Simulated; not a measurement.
The calculation used DFT PBE, scalar-relativistic, plane waves, PAW. All cells share a 420 eV cutoff and Γ-centred k meshes spaced at most about 0.3 Å⁻¹ (about 0.25 or finer for metals, 2π included). No spin polarisation in the final relaxations.

All energies are static (0 K, no zero-point motion). All come from trial cells, and lower structures may exist.

Problem. Order these relaxed structures of Mo2H3 by energy, lowest first, with the energy over the lowest of them.
1.

```
CELL_PARAMETERS angstrom
3.46567 0.00000 0.00000
0.00000 3.46567 0.00000
0.00000 0.00000 3.46567
ATOMIC_POSITIONS crystal
H 0.50000 0.00000 0.00000
H 0.00000 0.50000 0.00000
H 0.00000 0.00000 0.50000
Mo 0.50000 0.50000 0.50000
Mo 0.00000 0.00000 0.00000
```

2.

```
CELL_PARAMETERS angstrom
2.21806 -2.02262 0.00000
2.21806 2.02262 0.00000
-0.53085 0.00000 4.36315
ATOMIC_POSITIONS crystal
H 0.80079 0.80079 0.80670
H 0.19921 0.19921 0.19330
H 0.50000 0.50000 0.50000
Mo 0.22335 0.22335 0.77406
Mo 0.77665 0.77665 0.22594
```

3.

```
CELL_PARAMETERS angstrom
3.02510 0.00000 0.00000
-1.51255 2.61981 0.00000
0.00000 0.00000 4.91700
ATOMIC_POSITIONS crystal
H 0.66667 0.33333 0.38114
H 0.33333 0.66667 0.61886
H 0.00000 0.00000 0.00000
Mo 0.66667 0.33333 0.77471
Mo 0.33333 0.66667 0.22529
```

4.

```
CELL_PARAMETERS angstrom
2.42082 1.39766 1.96806
-2.42082 1.39766 1.96806
0.00000 -2.79532 1.96806
ATOMIC_POSITIONS crystal
H 0.50000 0.24830 0.75170
H 0.75170 0.50000 0.24830
H 0.24830 0.75170 0.50000
Mo 0.24656 0.24656 0.24656
Mo 0.75344 0.75344 0.75344
```

Solution. 3 (0 meV/atom), 2 (212 meV/atom), 4 (294 meV/atom), 1 (511 meV/atom). Forms: 3 La2O3 (A sesquioxide) type, P-3m1; 2 C2/m; 4 R32; 1 Pm-3m. Counting H atoms around Mo (those within 1.25 times the shortest such distance or 1.15 times the sum of covalent radii; a slash parts the counts of unlike sites): cell 3 has Mo 7; cell 2 has Mo 5; cell 4 has Mo 6; cell 1 has Mo 6/12.

With hydrogen, zero-point motion can shift such differences by 10 meV/atom or more. With atoms moved at random, P-3m1 came back. Other cells relaxed within their symmetry can be saddle points. Some types were kept out of the candidates beforehand, so the set may lack a known form.

Cost: 4 of the runs behind this (PBE cell relaxation; inputs of 5 atoms) took 17 s to 2.8 min of wall time each, on one thread of Intel Xeon Platinum 8259CL (Skylake/Cascade Lake). Launch command: `dft run input.yaml --threads 1 --pin off --max-ram 2560MiB --backend cpu --events-out ev --progress --plain --runs-dir out`. The hosts were shared, and the program was a development build.
